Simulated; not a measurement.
input.yaml

```yaml
crystal:
  lattice:
    - [2.5628682416, 0.0, 0.0]
    - [-1.2814341208, 2.2195090038, 0.0]
    - [0.0, 0.0, 9.4553965705]
  atoms:
    - { symbol: P, position: [0.0, 1.0, 1.0] }
    - { symbol: P, position: [0.0, 1.0, 0.5] }
    - { symbol: P, position: [0.3333333333, 0.6666666667, 0.25] }
    - { symbol: P, position: [0.6666666667, 0.3333333333, 0.75] }
hamiltonian:
  xc: lda
  pseudopotentials:
    kind: paw
    paw:
      P: "pseudopotentials/P.paw"
basis:
  ecutwfc: 420
  fft_grid_basis: typed
kpoints:
  mp_grid: { grid: [18, 18, 5], shift: [0, 0, 0] }
magnetization:
  spin_polarized: false
scf:
  occupations: { method: fermi_dirac, width: 0.1 }
output:
  stress: true
  write_density: true
  write_potential: true
  elf: true
  volumetric_format: npy
```

Output

```
Warning: the record states the generating functional pbe (its physics header spells it `PBE`), which answers neither for hamiltonian.xc's functional nor for the lda family's — results may be inconsistent (PPs are generated against a specific XC)
Engine: dft, aarch64-unknown-linux-gnu
Pseudopotentials: kind: paw
Pseudopotential: P, paw, valence charge 5, recommended cutoff 420 eV (normal) 
Functional definition: SPW92
  exchange = slater_x
  correlation = pw_c
Crystal: 4 atoms, lattice volume = 53.785 Å³
Basis set: ecut = 420 eV, 1081 PW (Γ)
Bands: 14, of which v1, the nominal top of the filled ones, is band 10 counted from 1 (9 counted from 0)
Symmetry: 24 space group operations
Space group: P63/mmc (ITA 194), of the structure as read, at distance tolerance 3.8e-5 Å
k-points: 111 of 1620
Non-local potential: P, projectors of the file, l = 0: 2, l = 1: 2, l = 2: 2
PAW form: soft (Blöchl's): semilocal exchange-correlation on the pseudo side does not see the compensation charge
PAW frozen core: P, regenerated for the run's functional, and the local potential with it (the file was generated under x = pbe(κ = 0.804, μ = 0.2195149727645171), c = pbe(β = 0.06672455060314922))
PAW one-centre angular grid: P, 110 points (default); XC on 64 Gauss nodes
Initial density: superposition of atomic densities (neutral atoms: chi_scale 0, normalization atom), corrected by the library's trained network
Initial wavefunctions: pseudopotential atomic-orbital guess
Functional: x = slater, c = lda
SCF iter   1: F=—  HF=-2901.132937 eV  |F-HF|=—  |Δ(HF+E_count)|=         —  Δρ=5.25e-3  dr2=8.91e-3  ethr=1.77e-3  ⟨swp⟩=6.7  Hψ=22096  notcnv=0  defer=3
automatic band count: the SCF goes on with 18 bands, as 14 were too few: the levels above may hold too much charge
SCF iter   2: F=—  HF=-2901.130251 eV  |F-HF|=—  |Δ(HF+E_count)|=   2.69e-3  Δρ=2.94e-3  dr2=2.94e-3  ethr=4.45e-5  ⟨swp⟩=1.3  Hψ=2973  notcnv=0  defer=1
SCF iter   3: F=—  HF=-2901.129212 eV  |F-HF|=—  |Δ(HF+E_count)|=   1.04e-3  Δρ=2.28e-4  dr2=2.26e-5  ethr=1.47e-5  ⟨swp⟩=2.8  Hψ=3086  notcnv=0  defer=1
SCF iter   4: F=—  HF=-2901.129199 eV  |F-HF|=—  |Δ(HF+E_count)|=   1.29e-5  Δρ=4.65e-5  dr2=5.14e-7  ethr=1.13e-7  ⟨swp⟩=2.2  Hψ=3050  notcnv=0  defer=1
iter 5 did not close the SCF: its close was put off for the readings that it lacked (scf_convergence_deferred on its scf_iter line)
SCF iter   5: F=-2901.129198 eV  HF=-2901.129199 eV  |F-HF|=1.25e-8  |Δ(HF+E_count)|=   6.07e-7  Δρ=6.60e-6  dr2=1.91e-8  ethr=2.57e-9  ⟨swp⟩=2.0  Hψ=2897  notcnv=0  defer=1
SCF iter   6: F=-2901.129198 eV  HF=-2901.129198 eV  |F-HF|=3.64e-10  |Δ(HF+E_count)|=   8.73e-9  Δρ=1.10e-6  dr2=6.08e-10  ethr=9.56e-11  ⟨swp⟩=7.0  Hψ=10841  notcnv=0
SCF 1 converged in 6 iterations: F = -2901.129198 eV  dr2 = 6.08e-10
SCF converged after 6 iterations
Free energy (F): -2901.129198 eV
Harris-Foulkes:  -2901.129198 eV  (|F-HF|=3.64e-10)
Internal energy: -2901.060835 eV  (E = F + TS)
E sigma→0 (E₀):  -2901.095017 eV
Entropy (-TS):   -0.068363 eV (-17.091 meV/atom)
Fermi energy:    12.175521 eV
--- Per-component energies (eV) ---
  E_band       = 108.920261
  E_kinetic    = 287.434485
  E_local      = -60.075436  (includes V_loc(G=0)·N_el)
  E_nonlocal   = 139.875080
  E_hartree    = 11.196711
  E_xc         = -247.858100
  E_vxc        = -247.795961  (∫ρ·V_xc dr)
  E_paw        = -2159.678534  (= ΣΔE_a)
  E_vpaw       = -32.911289  (= ΣTr[D̂ρ^β])
  E_aug_tail   = 0.000013  (compensation charges beyond the density's cutoff)
  E_ewald      = -872.424461
  E_core_change = 0.469406  (= ΣΔE_core)
  E_smearing   = -0.068363  (= −TS)
  E_closure    = 0.000000  (closes the sum)
  Σ components = -2901.129198   (vs F -2901.129198, Δ=0.00e0)
--- Stress (GPa, compression-positive) ---
        4.750669       0.000000       0.000000
        0.000000       4.750669      -0.000000
        0.000000      -0.000000       3.848333
  P = ⅓ Tr σ = 4.4499 GPa (44.499 kbar)
--- Band table (eV; the first three rows and the last of 111) ---
  k-point 0: bands = ["-4.9412", "-3.4409", "-3.4325", "-0.2468", "3.2895", "9.3033", "9.3125", "17.1141", "19.2734", "19.2734", "19.8324", "19.8324", "19.9801", "19.9801", "20.7190", "20.7190", "20.9079", "24.0170"]
  k-point 1: bands = ["-4.8801", "-3.9720", "-2.7959", "-0.5799", "3.7375", "7.6610", "11.0491", "16.2836", "19.3026", "19.3026", "19.6915", "19.6915", "20.1339", "20.1339", "20.6674", "20.6674", "21.6271", "24.0865"]
  k-point 2: bands = ["-4.6972", "-4.3937", "-2.0667", "-1.2898", "4.7916", "6.1393", "12.8502", "14.6506", "19.3879", "19.3879", "19.5220", "19.5220", "20.3407", "20.3407", "20.5295", "20.5295", "22.8846", "23.9563"]
  k-point 110: bands = ["4.0925", "4.2468", "4.2468", "4.3376", "5.8245", "5.8245", "7.0233", "7.6130", "7.6130", "7.7584", "8.2794", "8.2794", "12.7743", "13.2833", "13.2833", "13.8901", "17.3389", "17.3389"]
```

The run behind this (4 atoms in its input) took 4.5 s of wall time on 2 threads (processor not recorded). The program was a development build.
